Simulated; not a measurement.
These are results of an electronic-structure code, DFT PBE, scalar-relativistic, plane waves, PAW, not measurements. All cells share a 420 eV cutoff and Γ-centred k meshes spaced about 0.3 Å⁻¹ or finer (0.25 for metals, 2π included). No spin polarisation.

All energies are static (0 K, no zero-point motion).

Two relaxed structures of CuW₄:

A.

```
CELL_PARAMETERS angstrom
0.00000 2.19827 10.97775
1.60005 0.00000 10.97775
1.60005 2.19827 0.00000
ATOMIC_POSITIONS crystal
Cu 0.00000 0.00000 0.00000
W 0.40382 0.40382 0.59618
W 0.59618 0.59618 0.40382
W 0.19829 0.19829 0.80171
W 0.80171 0.80171 0.19829
```

B.

```
CELL_PARAMETERS angstrom
-1.61578 1.61578 7.37205
1.61578 -1.61578 7.37205
1.61578 1.61578 -7.37205
ATOMIC_POSITIONS crystal
Cu 0.00000 0.00000 0.00000
W 0.19381 0.19381 0.00000
W 0.59561 0.59561 0.00000
W 0.40439 0.40439 0.00000
W 0.80619 0.80619 0.00000
```

Question: Which is lower in energy, and by how much?

Answer: A is lower, by 91 meV/atom. A has Cu and W ordered on bcc sites, space group Fmmm (No. 69), 15.4 Å³/atom and no gap on its mesh; B has space group I4/mmm (No. 139), 15.4 Å³/atom and no gap. Counting all near atoms (those within 1.25 times the shortest distance at each site; a plus sign parts nearer from farther groups; a slash parts the counts of unlike sites), A has Cu 8+6, W 8+6 and B has Cu 10+4, W 14/9+5. Even the lower one lies +0.17 eV/atom against the reference forms of the elements (uncorrected), so neither is stable at this level. In A, around Cu lie 4 W at 2.65 Å, 4 Cu at 2.72 Å, 4 W at 3.05 Å and 2 Cu at 3.20 Å; around W on its first site lie 2 Cu at 2.65 Å, 6 W at 2.72–2.75 Å, 2 Cu at 3.05 Å and 4 W at 3.14–3.20 Å; around W on its second site lie 8 W at 2.72–2.78 Å and 6 W at 3.14–3.20 Å. In B, Cu has 8 W at 2.68 Å, 2 W at 2.86 Å and 4 Cu at 3.23 Å; W on its first site is surrounded by 8 W at 2.71–2.82 Å, 1 Cu at 2.86 Å and 5 W at 3.10–3.23 Å; around W on its second site lie 4 Cu at 2.68 Å, 5 W at 2.71–2.82 Å and 5 W at 3.10–3.23 Å. Both come from trial cells of a structure search, whose lowest cell (Cmme, 15.5 Å³/atom) lies 70 meV/atom below the lower of the two.

These runs have no spin–orbit coupling, which can matter for W. Cells relaxed within their symmetry can be saddle points. Some types were kept out of the candidates beforehand, so the set may lack a known form.

Cost: 3 of the runs behind this (PBE cell relaxation; inputs of 5 to 10 atoms) took 3.2 to 6.7 min of wall time each, on one thread of Arm Neoverse V2. Launch command: `dft run input.yaml --threads 1 --pin off --max-ram 2560MiB --backend cpu --events-out ev --progress --plain --runs-dir out`. The hosts were shared, and the program was a development build.
